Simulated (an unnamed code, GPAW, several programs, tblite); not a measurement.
What each method gives for WS2 (bilayer, stacking AA)

A WS2 bilayer, stacking AA, relaxed with r2SCAN+rVV10 in the unnamed code, was computed with several methods. The sheet's in-plane cell has a = 3.169 Å, b = 3.169 Å (γ = 120.0°), and its outermost atoms lie 9.98 Å apart along the normal. W is surrounded by 6 S at 2.41 Å; S is surrounded by 3 W at 2.41 Å. The cell comes from a prototype generator: it can be a known phase or a hypothetical one. Spin polarisation is off.

```yaml
crystal:
  lattice:
    - [3.16886, 0.00000, 0.00000]
    - [-1.58443, 2.74432, 0.00000]
    - [0.00000, 0.00000, 43.90014]
  atoms:
    - { symbol: W, position: [0.33333, 0.66667, 0.24088] }
    - { symbol: S, position: [0.66667, 0.33333, 0.27649] }
    - { symbol: S, position: [0.66667, 0.33333, 0.20529] }
    - { symbol: W, position: [0.33333, 0.66667, 0.39693] }
    - { symbol: S, position: [0.66667, 0.33333, 0.43253] }
    - { symbol: S, position: [0.66667, 0.33333, 0.36133] }
```
Two periodic directions, a and b.

Gaps and times are for a single point on this cell. Times are rough, from shared hosts (Intel Xeon Platinum 8375C CPU @ 2.90GHz), and each method has its own mesh and cell size. GFN1-xTB (tblite), GFN2-xTB (tblite) treat a cluster of cells at its zone centre, which samples few k points: where these miss a band edge, the gap comes out too large for that reason alone. Gaps from k meshes are read at a limited set of points (mesh, symmetry points, PBE's band edges), so each method's own least gap may be somewhat smaller. xTB and the PM methods were fitted mostly to molecules, and can miss a solid's gap by electronvolts. GLLB-SC's gap includes the derivative discontinuity. d marks a direct gap, i an indirect one (no mark: not told apart), a dash a value that wasn't computed or didn't pass its checks.

```json
{"method": "GFN1-xTB (tblite)", "kind": "tight binding", "gap (eV)": "2.37", "atoms computed": "54"}
{"method": "light PBE (260 eV and a coarse mesh)", "kind": "light plane-wave", "gap (eV)": "1.64 i", "atoms computed": "6", "processor time": "5.3 s"}
{"method": "GFN2-xTB (tblite)", "kind": "tight binding", "gap (eV)": "1.53", "atoms computed": "54"}
{"method": "PBE", "kind": "semilocal", "gap (eV)": "1.65 i", "atoms computed": "6", "processor time": "25 s"}
{"method": "r2SCAN", "kind": "semilocal", "gap (eV)": "1.75 i", "atoms computed": "6", "processor time": "51 s"}
{"method": "GLLB-SC (GPAW)", "kind": "model potential", "gap (eV)": "2.26", "atoms computed": "6"}
```

Against r2SCAN (1.75 eV) and with closed or daggered gaps left aside, the nearest gap at the points sampled is that of PBE (-0.10 eV) and the farthest that of GFN1-xTB (tblite) (+0.62 eV). r2SCAN is only a yardstick of convenience: semilocal gaps usually lie below measured ones, which GLLB-SC and hybrids aim to mend.

Runs without a result: PM7 (MOPAC) (single point).

Spin-orbit coupling is left out, which matters wherever the heavy atoms make up the band edges.
